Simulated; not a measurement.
Theory: DFT PBE, scalar-relativistic, plane waves, PAW. All cells share a 420 eV cutoff and Γ-centred k meshes spaced at most about 0.3 Å⁻¹ (about 0.25 or finer for metals, 2π included). No spin polarisation.

Each guess is relaxed in cell and atoms at zero pressure, on a coarse mesh first where it starts far from rest and then on a converged one. The steps can't lower the symmetry of the start, but it can rise. Energies are static (0 K, no zero-point motion).

Two unrelaxed guesses for Be2N:

A.

```
CELL_PARAMETERS angstrom
0.00000 2.15640 2.15640
2.15640 0.00000 2.15640
2.15640 2.15640 0.00000
ATOMIC_POSITIONS crystal
Be 0.25000 0.25000 0.25000
Be 0.75000 0.75000 0.75000
N 0.00000 0.00000 0.00000
```

B.

```
CELL_PARAMETERS angstrom
2.89339 0.00000 0.00000
0.00000 2.89339 0.00000
0.00000 0.00000 3.64580
ATOMIC_POSITIONS crystal
Be 0.00000 0.00000 0.27947
Be 0.00000 0.00000 0.72053
N 0.00000 0.00000 0.00000
```

Task: Do they relax into the same structure? If not, which is lower?

Result: No. A ends lower, by 0.64 eV/atom. A: Fm-3m at 6.7 Å³/atom → Fm-3m (anti-fluorite type) at 7.2 Å³/atom; B: P4/mmm at 10.2 Å³/atom → P4/mmm at 10.8 Å³/atom. Counting N atoms around Be (those within 1.25 times the shortest such distance or 1.15 times the sum of covalent radii), the end of A has Be 4 and the end of B has Be 1. End of A. Conventional cell: a = 4.413 Å. Around Be lie 4 N at 1.91 Å and 6 Be at 2.21 Å; N is surrounded by 8 Be at 1.91 Å. End of B. Conventional cell: a = 2.529 Å, c = 5.063 Å. Be is surrounded by 1 N at 1.52 Å and 1 Be at 2.03 Å; around N lie 2 Be at 1.52 Å.

Ends held by symmetry can be saddle points. Neither end is the lowest form computed: that has the anti-cadmium chloride type, space group R-3m (No. 166) and lies 0.57 eV/atom below the better end. Even the lowest of the cells shown lies +0.18 eV/atom against the elements. Weakly bound directions are ill-defined at this level, which has no dispersion term (P4/mmm), and this can change margins and order among such cells. In Fm-3m, P4/mmm an odd number of electrons in the primitive cell allows no gap without spin; a larger cell or a magnetic state could open one. Some candidate types were left out of the draw beforehand, so a known form may be missing.
